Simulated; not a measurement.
**One cell of NiF$_{2}$ at two levels**

```
Ni F
1.0
     4.77385    0.00000    0.00000
     0.00000    4.77385    0.00000
     0.00000    0.00000    3.13810
Ni F
2 4
Direct
  0.00000 0.00000 0.00000
  0.50000 0.50000 0.50000
  0.30400 0.30400 0.00000
  0.69600 0.69600 0.00000
  0.80400 0.19600 0.50000
  0.19600 0.80400 0.50000
```

First run. All energies were calculated with an electronic-structure code (PBE; 420 eV; 5×5×8 Γ-centred mesh; fermi-dirac occupations of width 0.100 eV). Spin: collinear. Moments: Ni1 +1.6, Ni2 -1.6 μB in small spheres round the atoms.

Second run. Method: r2SCAN, PAW datasets, plane waves to 500 eV, 5×5×8 Γ-centred mesh, fermi-dirac occupations of width 0.100 eV. Spin: collinear. Both are single points on the same atoms.

Question: What does the second level change?

Answer: The two runs give:

```csv
quantity,PBE,r2SCAN
gap over mesh and path (eV),1.31,2.98
pressure (GPa),-3.7,-8.4
formation energy (eV/atom),-1.703,-2.231
net moment (μB/cell),0.00,0.00
largest force (eV/Å),0.03,0.06
Bader charge of Ni (e),+1.39,+1.49
Bader charge of F (e),-0.70,-0.74
```

The gap opens by 1.67 eV. The second level makes the bonding more ionic: Ni goes from +1.39 to +1.49 e. At this fixed cell the pressure falls by 4.7 GPa, so the second level wants a smaller volume than the first. The second run's moments: Ni1 +1.7, Ni2 -1.7 μB in small spheres round the atoms.

Origin of the cell: a known structure type with other elements put in, at an estimated volume. An invented cell need not be a known compound.

Caveats: first run, gaps of Fe, Co and Ni magnets come out low on these datasets; second run, gaps of Fe, Co and Ni magnets come out low on these datasets; the cell is not relaxed; formation energies are at zero smearing against the elements' usual phases under the same functional, gases as free molecules; pressure is positive in compression.

Time and hardware: of two timed runs behind this (inputs of 6 atoms), the shorter took 56 s of wall time and the longer 98 s, on one thread (processor not recorded). The program was a development build.
